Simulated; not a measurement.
# HfSnO4 (monoclinic HfO2 sites, Pnc2) by several functionals

All numbers come from a PAW code. These are computed values for a non-magnetic cell that may be hypothetical; none is a measurement.

A 12-atom cell of HfSnO4 built on monoclinic HfO2 (relaxed group Pnc2), relaxed with r2SCAN. Space group Pnc2 (No. 30), orthorhombic; a = 5.220 Å, b = 4.858 Å, c = 5.709 Å in the conventional setting, 12.06 Å³ an atom. Hf has 6 O at 2.02–2.18 Å; Sn has 6 O at 2.04–2.13 Å; O has 2 Hf at 2.02–2.18 Å and 1 Sn at 2.04 Å; O has 2 Sn at 2.05–2.13 Å and 1 Hf at 2.09 Å.

```yaml
crystal:
  lattice:
    - [5.20252, 0.00000, 0.42257]
    - [0.00000, 4.85828, 0.00000]
    - [-0.46219, 0.00000, 5.69014]
  atoms:
    - { symbol: Hf, position: [0.25000, 0.25000, 0.68352] }
    - { symbol: Sn, position: [0.75000, 0.75000, 0.82968] }
    - { symbol: Sn, position: [0.75000, 0.25000, 0.32968] }
    - { symbol: Hf, position: [0.25000, 0.75000, 0.18352] }
    - { symbol: O, position: [0.42256, 0.53030, 0.89056] }
    - { symbol: O, position: [0.57622, 0.01757, 0.60284] }
    - { symbol: O, position: [0.57622, 0.98243, 0.10284] }
    - { symbol: O, position: [0.42256, 0.46970, 0.39056] }
    - { symbol: O, position: [0.07745, 0.03030, 0.39056] }
    - { symbol: O, position: [0.92378, 0.51757, 0.10284] }
    - { symbol: O, position: [0.92378, 0.48243, 0.60284] }
    - { symbol: O, position: [0.07745, 0.96970, 0.89056] }
```

On this one geometry the levels give:
```tsv
level	k mesh	gap (eV)	kind	edges	least direct gap (eV)
PBE	6×6×4	3.10	direct	Γ	3.10
PBE+SOC	6×6×4	3.10	direct	Γ	3.10
r2SCAN	6×6×4	3.74	direct	Γ	3.74
HSE06	4×4×4	4.80	direct	Γ	4.80
PBE0	4×4×4	5.53	direct	Γ	5.53
```
PBE: smearing of 0.02 eV; the others have fixed occupations.
Wave cutoffs: 420 eV, 500 eV (r2SCAN).

The HSE06 gap is direct at Γ: 4.80 eV. Spin-orbit coupling changes the PBE gap by 0.00 eV, to 3.10 eV.

r2SCAN covers 38 % of the step from PBE to HSE06. Spin-orbit coupling moves the least or the direct gap by up to 0.01 eV, so it can be left out where a tenth of an eV counts. All these functionals give a gap of the same kind, direct.

Only the levels marked +SOC include spin-orbit coupling.

The meshes of the hybrids are coarse, so their gaps aren't converged to the digits shown.

Cost: 7 timed runs behind this (inputs of 12 atoms) needed 8.4 s to 4.7 min of wall time each (median 40 s), on one NVIDIA H100 GPU, with 2 threads of AMD EPYC 7R13 (Zen 3). For example: r2SCAN single point, 8.4 s; PBE band structure, 13 s; r2SCAN relaxation, 40 s; PBE0 single point, 1.9 min; HSE06 single point, 2 min; PBE relaxation, 4.7 min. The times give a sense of scale, and aren't a controlled comparison. The hosts were shared, and the program was a development build.
